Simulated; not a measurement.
AuCu3-type SrPb₃

Computed with an electronic-structure code (plane waves, PAW, 420 eV cutoff): PBE, scalar-relativistic, no spin polarisation, Γ-centred 8×8×8 mesh, 0.05 eV Gaussian smearing; PAW files: the program's generated set soft_2.

```xyz
4
Lattice="5.0546 0.0000 0.0000 0.0000 5.0546 0.0000 0.0000 0.0000 5.0546" Properties=species:S:1:pos:R:3 pbc="T T T"
Sr    0.0000    0.0000    0.0000
Pb    0.0000    2.5273    2.5273
Pb    2.5273    2.5273    0.0000
Pb    2.5273    0.0000    2.5273
```

This is a trial structure; measured cells of the compound in the Crystallography Open Database are in space group P4/mmm.

The geometry was relaxed with PBE and stays fixed; the gap of the first row includes a band path, the others are on their meshes. A negative pressure means that the level wants a smaller cell.

```csv
level,k-mesh,gap (eV),P (GPa),rough cost (core-min)
PBE,8×8×8,metal,0.0,–
```

Q: One more run on this cell gave a gap of zero (metallic), a pressure of -1.0 GPa. Which level was it?
A. LDA (8×8×8)
B. PBE with spin–orbit coupling (8×8×8)
C. r²SCAN (8×8×8, 500 eV)
D. PBEsol (8×8×8)

A: C.

Q: One more run on this cell gave a gap of zero (metallic), a pressure of -2.3 GPa. Which level was it?
A. LDA (8×8×8)
B. r²SCAN (8×8×8, 500 eV)
C. PBE with spin–orbit coupling (8×8×8)
D. PBEsol (8×8×8)

A: D.

The levels offered and not asked for:
```json
{"level": "LDA", "k-mesh": "8×8×8", "gap (eV)": "metal", "P (GPa)": "-3.8", "rough cost (core-min)": "0.08"}
{"level": "PBE with spin–orbit coupling", "k-mesh": "8×8×8", "gap (eV)": "metal", "P (GPa)": "0.1", "rough cost (core-min)": "0.7"}
```

**Reading the ladder.**

To first order a pressure P at this geometry moves the equilibrium volume by ΔV/V ≈ P/B0, with B0 = 35 GPa from PBE's equation of state: PBE with spin–orbit coupling 0.11/35.2 = +0.3 %, about 32.4 Å³/atom; r²SCAN −1.01/35.2 = −2.9 %, about 31.4 Å³/atom; PBEsol −2.34/35.2 = −6.6 %, about 30.1 Å³/atom; LDA −3.81/35.2 = −10.8 %, about 28.8 Å³/atom (from 32.28). These are estimates, not relaxations, and those over 6 % overshoot where the cell shrinks, since it stiffens.

The pressures rise from LDA over PBEsol to PBE. The gradient terms favour an uneven density and so weaken the binding; PBEsol's are smaller than PBE's, and LDA has none.

Pressures are a third of the stress tensor's trace; costs are rough, on shared cores (Intel(R) Xeon(R) 6975P-C (Granite Rapids)).
